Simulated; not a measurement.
# Equation of state of bromine, solid Br2 (Cmce)

The calculation used DFT, LDA (PW92), plane waves (420 eV) with PAW, scalar-relativistic. The PAW files were generated under PBE, with cores re-solved for the functional.

The cell is scaled uniformly from the relaxed one, with fractional coordinates and shape fixed. Energies are extrapolated to zero smearing, pressures are those at the given smearing. Because the bonds are stretched with the cell, B₀ of this curve lies above the true bulk modulus of such a structure. Magnetic state: spin not included.

| V (Å³/atom) | E − E₀ (meV/atom) | P (GPa) |
| --- | --- | --- |
| 24.217 | 68.8 | 7.61 |
| 25.317 | 27.9 | 4.45 |
| 26.418 | 6.3 | 1.94 |
| 27.519 | 0.0 | -0.04 |
| 28.620 | 5.9 | -1.61 |
| 29.721 | 21.3 | -2.84 |
| 30.821 | 44.3 | -3.81 |

Q: Fit a third-order Birch-Murnaghan equation.

A: V₀ = 27.49 Å³/atom, B₀ = 44 GPa, B₀′ = 4.9.

Run times: 7 timed runs behind this (inputs of 4 atoms) took 3.2 to 4 s of wall time each (median 3.5 s), on 4 threads (processor not recorded). The program was a development build.
